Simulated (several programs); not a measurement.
# Many methods on one cell: Al3GaN4 (ordering on zincblende)

Al3GaN4 as one 8-atom ordering (R3m) on the zincblende lattice, relaxed with r2SCAN in the unnamed code, was computed with several methods. Space group R3m (No. 160), trigonal; conventional cell a = 3.113 Å, c = 30.504 Å, 10.66 Å³ an atom. Al is surrounded by 4 N at 1.88–1.90 Å; Al is surrounded by 4 N at 1.89–1.90 Å; Ga is surrounded by 4 N at 1.93–1.96 Å; N is surrounded by 4 Al at 1.89–1.90 Å; N is surrounded by 3 Al at 1.90 Å and 1 Ga at 1.96 Å; N is surrounded by 1 Al at 1.88 Å and 3 Ga at 1.93 Å. The calculation is spin-unpolarised, and the structure need not be a phase that has been made.

```
CELL_PARAMETERS angstrom
1.55634 0.89855 10.16800
-1.55634 0.89855 10.16800
0.00000 -1.79710 10.16800
ATOMIC_POSITIONS crystal
Al 0.99906 0.99906 0.99906
Al 0.25002 0.25002 0.25002
Al 0.50080 0.50080 0.50080
Ga 0.75012 0.75012 0.75012
N 0.31209 0.31209 0.31209
N 0.56289 0.56289 0.56289
N 0.81424 0.81424 0.81424
N 0.06077 0.06077 0.06077
```

Gaps and times are for a single point on this cell; volume and bulk modulus come from each method's own relaxation or energy curve at fixed shape, which is too stiff where a cell has free coordinates or axes. Times are rough, from shared hosts (Arm Neoverse V1; Arm Neoverse V2), and each method has its own mesh and cell size. A double dagger marks a value from a curve with shape and coordinates held. Gaps from k meshes are read at a limited set of points (mesh, symmetry points, PBE's band edges), so each method's own least gap may be somewhat smaller. Minimal bases can be far off for gaps. Times of the plane-wave rungs are withheld (a dash), since they come from other jobs, hosts and meshes; the meshes of hybrids and Hartree-Fock don't converge their gaps to the digits shown. d marks a direct gap, i an indirect one (no mark: not told apart), a dash a value that wasn't computed or didn't pass its checks.

| method | kind | gap (eV) | own volume (Å³/atom) | bulk modulus (GPa) | atoms computed | processor time |
| --- | --- | --- | --- | --- | --- | --- |
| light PBE (260 eV, its own mesh) | light plane-wave | 2.85 i | – | – | 8 | 3.5 s |
| PBE | semilocal | 3.01 i | 10.94 | 188‡ | 8 | – |
| r2SCAN | semilocal | 3.55 i | 10.66 | 207‡ | 8 | – |
| PBE+SOC | semilocal | 3.00 i | – | – | 8 | – |
| PBE/SZV (CP2K) | small basis | 3.39 d | – | – | 8 | – |
| PBE/DZVP (CP2K) | small basis | 2.98 i | – | – | 8 | – |
| HSE06 | hybrid | 4.17 i | – | – | 8 | – |
| PBE0 | hybrid | 4.90 i | – | – | 8 | – |

Against HSE06 (4.17 eV) the nearest gap at the points sampled is that of r2SCAN (-0.62 eV) and the farthest that of light PBE (260 eV, its own mesh) (-1.32 eV). HSE06 is only a yardstick of convenience: for gaps this wide it usually falls short of measured ones, so a larger value can be the better one.

Runs without a result: GLLB-SC (GPAW) (single point, out of time).

Only the rows marked +SOC include spin-orbit coupling.
